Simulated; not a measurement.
Level of theory: DFT PBE, scalar-relativistic, plane waves, PAW. All cells share a 420 eV cutoff and Γ-centred k meshes spaced about 0.3 Å⁻¹ or finer (0.25 for metals, 2π included). No spin polarisation.

All energies are static (0 K, no zero-point motion).

Two forms of Mg5Te3 were relaxed alike.

A.

Space group I4/mcm (No. 140). a = 8.047 Å, b = 8.047 Å, c = 12.437 Å, α = 90.00°, β = 90.00°, γ = 90.00°
| atom | site | symmetry | x | y | z |
| --- | --- | --- | --- | --- | --- |
| Mg | 4c | 4/m.. | 0.0000 | 0.0000 | 0.0000 |
| Mg | 16l | ..m | 0.3611 | 0.1389 | 0.1639 |
| Te | 8h | m.2m | 0.1713 | 0.3287 | 0.0000 |
| Te | 4a | 422 | 0.5000 | 0.5000 | 0.2500 |

B.

Space group Pm-3m (No. 221). a = 6.023 Å, b = 6.023 Å, c = 6.023 Å, α = 90.00°, β = 90.00°, γ = 90.00°
```csv
atom,site,symmetry,x,y,z
Mg,3c,4/mm.m,0.0000,0.5000,0.5000
Mg,1a,m-3m,0.0000,0.0000,0.0000
Mg,1b,m-3m,0.5000,0.5000,0.5000
Te,3d,4/mm.m,0.5000,0.0000,0.0000
```

Question: Which would you expect to be lower, and how large is the difference?

Answer: A is lower, by 84 meV/atom. A has space group I4/mcm (No. 140), 25.2 Å³/atom and no gap on its mesh; B has space group Pm-3m (No. 221), 27.3 Å³/atom and no gap. Counting Te atoms around Mg (those within 1.25 times the shortest such distance or 1.15 times the sum of covalent radii, 1.27 where that leaves under three; the shortest distance is added where it exceeds 1.18 times the sum of covalent radii; a slash parts the counts of unlike sites), A has Mg 5/6 and B has Mg 4/6/12 from 4.3 Å. The denser one is the lower, and pressure would at first widen the difference. In A, Mg on a site of symmetry 4/m is surrounded by 6 Te at 2.98–3.11 Å and 8 Mg at 3.72 Å; around Mg on a site of symmetry m lie 1 Te at 2.97 Å, 4 Mg at 3.10–3.31 Å, 4 Te at 3.23–3.29 Å and 2 Mg at 3.72 Å; Te on a site of symmetry m2m has 4 Mg at 2.97–2.98 Å and 4 Mg at 3.23 Å; 1 more site not described. In B, Mg on a site of symmetry 4/mmm has 2 Mg at 3.01 Å and 4 Te at 3.01 Å; around Mg on a site of symmetry m-3m lie 6 Te at 3.01 Å; Te has 6 Mg at 3.01 Å; 1 more site not described. Both come from trial cells of a structure search, whose lowest cell (P2_1/m, 28.0 Å³/atom) lies 24 meV/atom below the lower of the two.

These runs have no spin–orbit coupling, which can matter for Te. Cells relaxed within their symmetry can be saddle points. Some types were kept out of the candidates beforehand, so the set may lack a known form.

Timing: 3 of the runs behind this (PBE cell relaxation; inputs of 8 to 16 atoms) took 24 s to 3 min of wall time each, on 1 to 4 threads of Intel Xeon 6975P-C (Granite Rapids). Launch command of the longest: `dft run input.yaml --threads 1 --pin off --max-ram 2560MiB --backend cpu --events-out ev --progress --plain --runs-dir out`. The hosts were shared, and the program was a development build.
